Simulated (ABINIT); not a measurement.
A calculation with ABINIT 10.8.3 (patched build) of CoP (ASE script, structure from a P1 CIF):

The input run.py:

```python
import json, os
import numpy as np
from ase.units import GPa
from ase.calculators.abinit import Abinit, AbinitProfile
from ase.io import read

atoms = read('CoP.cif')
atoms.set_initial_magnetic_moments([2.0, 0.0])

profile = AbinitProfile(command='abinit', pp_paths=[os.path.abspath('pseudos')])
params = dict(
    pps='pawxml', xc='PBE',
    ecut=707.496,
    pawecutdg=1306.1465,
    pawxcdev=0,
    kptopt=1,
    ngkpt=[10, 10, 9],
    nshiftk=1,
    shiftk=[0.0, 0.0, 0.0],
    ixc=11,
    nband=16,
    occopt=3,
    tsmear=0.05,
    nstep=100,
    tolvrs=1e-09,
    prtwf=0,
    prtden=0,
)

atoms.calc = Abinit(profile=profile, directory='run', **params)
energy = atoms.get_potential_energy()
forces = atoms.get_forces()
stress = atoms.get_stress()
print(f'energy {energy:.6f} eV')
print('forces (eV/A)')
print(np.round(forces, 5))
print('stress (GPa, Voigt, tension positive)', np.round(stress / GPa, 4))
json.dump(dict(energy=energy, forces=forces.tolist(), stress=stress.tolist(), cell=atoms.cell.tolist(), frac=atoms.get_scaled_positions(wrap=False).tolist()), open('results.json', 'w'))
```

The input CoP.cif:

```cif
data_CoP
_cell_length_a 2.73911000
_cell_length_b 2.73911000
_cell_length_c 2.96042000
_cell_angle_alpha 90.00000000
_cell_angle_beta 90.00000000
_cell_angle_gamma 90.00000000
_space_group_name_H-M_alt 'P1'
_space_group_name_Hall 'P 1'
_space_group_IT_number 1
loop_
_space_group_symop_operation_xyz
'x,y,z'
loop_
_atom_site_label
_atom_site_type_symbol
_atom_site_symmetry_multiplicity
_atom_site_Wyckoff_symbol
_atom_site_fract_x
_atom_site_fract_y
_atom_site_fract_z
_atom_site_occupancy
Co1 Co 1 a 0.0000000000 0.0000000000 0.0000000000 1
P1 P 1 a 0.5000000000 0.5000000000 0.5000000000 1
```

Potentials or basis: JTH PAW PBE v2.0.

The run is started by

```bash
$ python run.py
```

The cell was built by a generator and needn't be a form met in nature.

**Question.** Write the same calculation in another form: native input, structure from a POSCAR.

**Answer.** As run:

run.abi

```
# Pseudopotentials
pp_dirpath "./"
pseudos "Co.GGA_PBE-JTH.xml, P.GGA_PBE-JTH.xml"

# Structure
structure "poscar:POSCAR"
natom 2

# Plane-wave basis
ecut 26.0
pawecutdg 48.0
pawxcdev 0

# k points
kptopt 1
ngkpt 10 10 9
nshiftk 1
shiftk 0.0 0.0 0.0

# Exchange and correlation
ixc 11

# Bands and occupations
nband 16
occopt 3
tsmear 0.05 eV

# Spin
nsppol 2
spinat
     0.0000000000     0.0000000000     2.0000000000
     0.0000000000     0.0000000000     0.0000000000

# SCF cycle
nstep 100
tolvrs 1.0e-9

# Output
iomode 3
prtwf 0
prteig 0
prtebands 0
prtden 1
prtvha 1
prtvclmb 1
prtpot 1
```

The input POSCAR:

```
CoP
1.0
    2.7391100000      0.0000000000      0.0000000000
    0.0000000000      2.7391100000      0.0000000000
    0.0000000000      0.0000000000      2.9604200000
Co P
1 1
Direct
    0.0000000000      0.0000000000      0.0000000000  Co
    0.5000000000      0.5000000000      0.5000000000  P
```

Potentials or basis: JTH PAW PBE v2.0.

The run is started by

```sh
$ abinit run.abi > log 2>&1
```

Both were run:

|  | ASE script, structure from a P1 CIF | native input, structure from a POSCAR |
| --- | --- | --- |
| Pressure | 0.1 GPa | 0.1 GPa |
| Band gap on the k mesh | none (metal or under the smearing width) | none (metal or under the smearing width) |
| Net moment | 0.41 μB per cell | 0.41 μB per cell |
| Site moments | Co +0.43; P +0.00 μB | Co +0.43; P +0.00 μB |
| Valence electrons inside the program's atomic spheres | Co 15.65; P 1.55 | Co 15.65; P 1.55 |

Keys that steer only the numerical path or the files written may differ.

Caveat: a cell with one magnetic atom can't hold antiferromagnetic order, which such compounds often take.

Time and hardware: of two timed runs behind this (PBE single point; inputs of 2 atoms), the shorter took 2.1 min of wall time and the longer 2.2 min, on one thread of Arm Neoverse V1. The hosts were shared, so the times are rough.
